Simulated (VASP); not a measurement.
# VASP 6.6.1 run: Mg2Sn

INCAR

```
PREC = Accurate
ISMEAR = -1
EDIFF = 1E-7
NBANDS = 16
METAGGA = MS2
SIGMA = 0.02
ISPIN = 2
ENCUT = 520
LWAVE = .FALSE.
IBRION = -1
ISIF = 2
NSW = 0
NELM = 87
MAGMOM = -0.5 0.5 -0.5
LCHARG = .FALSE.
LASPH = .TRUE.
LREAL = .FALSE.
```

KPOINTS

```
KPOINTS created by Atomic Simulation Environment
0
Gamma
6 6 6
0 0 0
```

POSCAR

```
Sn Mg
 1.0000000000000000
     0.0000000000000000    3.3799352820999999    3.4813333405000000
     3.3799352820999999    0.0000000000000000    3.4813333405000000
     3.3799352820999999    3.3799352820999999    0.0000000000000000
 Sn  Mg
   1   2
Cartesian
  0.0000000000000000  0.0000000000000000  0.0000000000000000
  1.6899676410499997  1.6899676410499997  1.7406666702500000
  5.0699029231499990  5.0699029231499990  5.2220000107499995
```

The recommended PBE PAW datasets give the neutral cell 18 valence electrons.

Command

```
mpirun -np 1 vasp_std
```

Problem. How does this run end, and what does it give?

Solution. It converged. Results: pressure -1.5 GPa; magnetic moment of the cell 0.00 μB.

OSZICAR

```
N       E                     dE             d eps       ncg     rms          rms(c)
DAV:   1     0.793202820818E+02    0.79320E+02   -0.74491E+03  1936   0.103E+03
DAV:   2    -0.134123845727E+02   -0.92733E+02   -0.90166E+02  1992   0.283E+02
DAV:   3    -0.204140356172E+02   -0.70017E+01   -0.69789E+01  2560   0.713E+01
DAV:   4    -0.205932490481E+02   -0.17921E+00   -0.17919E+00  2424   0.124E+01
DAV:   5    -0.206002017930E+02   -0.69527E-02   -0.69527E-02  2784   0.217E+00    0.727E+00
DAV:   6    -0.110687878048E+02    0.95314E+01   -0.55923E+00  1936   0.278E+01    0.316E+00
DAV:   7    -0.109993579085E+02    0.69430E-01   -0.23800E-01  2616   0.603E+00    0.191E+00
DAV:   8    -0.110049420417E+02   -0.55841E-02   -0.58657E-02  2136   0.193E+00    0.799E-01
DAV:   9    -0.110065891502E+02   -0.16471E-02   -0.82805E-03  2224   0.932E-01    0.461E-01
DAV:  10    -0.110072103592E+02   -0.62121E-03   -0.10643E-02  2072   0.130E+00    0.238E-01
DAV:  11    -0.110075400098E+02   -0.32965E-03   -0.97971E-04  2312   0.278E-01    0.107E-01
DAV:  12    -0.110076807880E+02   -0.14078E-03   -0.22531E-04  2344   0.195E-01    0.343E-02
DAV:  13    -0.110077928835E+02   -0.11210E-03   -0.10103E-04  2312   0.119E-01    0.792E-03
DAV:  14    -0.110077942013E+02   -0.13178E-05   -0.17250E-05  2184   0.402E-02    0.356E-03
DAV:  15    -0.110077893703E+02    0.48310E-05   -0.28994E-06  2096   0.184E-02    0.162E-03
DAV:  16    -0.110077830791E+02    0.62912E-05   -0.39578E-07  2232   0.635E-03    0.775E-04
DAV:  17    -0.110077829679E+02    0.11123E-06   -0.55678E-08  1592   0.249E-03    0.443E-04
DAV:  18    -0.110077838217E+02   -0.85378E-06   -0.23430E-08  1096   0.131E-03    0.818E-05
DAV:  19    -0.110077840956E+02   -0.27390E-06   -0.46664E-09  1080   0.731E-04    0.130E-04
DAV:  20    -0.110077840405E+02    0.55089E-07   -0.92663E-10  1088   0.347E-04
   1 F= -.11007784E+02 E0= -.11007746E+02  d E =-.767078E-04  mag=     0.0000
```

Standard output (part)

```
POSCAR found type information on POSCAR SnMg
 POSCAR found :  2 types and       3 ions
 LDA part: xc-table for (None), standard interpolation
 POSCAR, INCAR and KPOINTS ok, starting setup
 WAVECAR not read
 entering main loop
```

On sound settings PBE gives a gap of -0.35 eV on its mesh and a pressure of -0.4 GPa for the intended cell.

The VASP run behind this (3 atoms in its input) needed 3.3 min on one MPI rank of Intel Xeon Platinum 8488C. The host was shared, so the time is rough.
